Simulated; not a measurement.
All numbers below come from DFT PBE, scalar-relativistic, plane waves, PAW. Settings: cutoff 420 eV, Γ-centred meshes spaced at most about 0.3 Å⁻¹, and about 0.25 Å⁻¹ or finer for metals (2π included), Gaussian smearing. No spin polarisation.

Each guess is relaxed in cell and atoms at zero pressure, on a coarse mesh first where it starts far from rest and then on a converged one. The steps can't lower the symmetry of the start, but it can rise. Energies are static (0 K, no zero-point motion).

Two unrelaxed guesses for Hf3AlN4:

A.

```
CELL_PARAMETERS angstrom
3.38071 0.00000 0.00000
-1.69036 2.92778 0.00000
0.00000 0.00000 11.68671
ATOMIC_POSITIONS crystal
Hf 0.66667 0.33333 0.25000
Hf 0.66667 0.33333 0.75000
Hf 0.33333 0.66667 0.50000
Al 0.33333 0.66667 0.00000
N 0.00000 0.00000 0.87500
N 0.00000 0.00000 0.37500
N 0.00000 0.00000 0.12500
N 0.00000 0.00000 0.62500
```

B.

```
CELL_PARAMETERS angstrom
3.44534 -4.87244 0.00000
3.44534 4.87244 0.00000
0.00000 0.00000 3.44534
ATOMIC_POSITIONS crystal
Hf 0.00000 0.00000 0.00000
Hf 0.00000 0.50000 0.50000
Hf 0.50000 0.00000 0.50000
Al 0.50000 0.50000 0.00000
N 0.75000 0.25000 0.00000
N 0.75000 0.75000 0.50000
N 0.25000 0.25000 0.50000
N 0.25000 0.75000 0.00000
```

**Question.** Where do they end, and which end is lower?

**Answer.** B ends lower, by 92 meV/atom. A: P-6m2 at 14.5 Å³/atom → P-6m2 at 11.2 Å³/atom; B: Cmmm at 14.5 Å³/atom → Cmmm at 11.1 Å³/atom. Counting N atoms around Al and Hf (those within 1.25 times the shortest such distance or 1.15 times the sum of covalent radii), the end of A and the end of B both have Hf 6, Al 6. End of A. Conventional cell: a = 3.095 Å, c = 10.800 Å. Hf on a site of symmetry -6m2 is surrounded by 6 N at 2.25 Å and 12 Hf at 3.09–3.27 Å; Al is surrounded by 6 N at 2.18 Å, 6 Al at 3.09 Å and 6 Hf at 3.21 Å; around N on its first site lie 6 Hf at 2.25 Å; 2 more sites not described. End of B. Conventional cell: a = 6.357 Å, b = 8.929 Å, c = 3.118 Å. Hf on a site of symmetry mmm is surrounded by 6 N at 2.34–2.35 Å, 10 Hf at 3.12–3.15 Å and 2 Al at 3.18 Å; Al has 6 N at 2.12 Å, 2 Al at 3.12 Å and 10 Hf at 3.15–3.18 Å; around N on a site of symmetry m2m lie 1 Al at 2.12 Å and 5 Hf at 2.23–2.35 Å; 2 more sites not described.

Ends held by symmetry can be saddle points. Neither end is the lowest form computed: that has Hf and Al ordered on rock salt sites, space group P4/mmm (No. 123) and lies 29 meV/atom below the better end. Spin–orbit coupling, which can matter for Hf, is left out. A magnetic state wasn't ruled out in cells without spin, among them Cmmm, P-6m2.

Some structure types and database cells were kept out of the candidates from the start, so a known form may be missing.
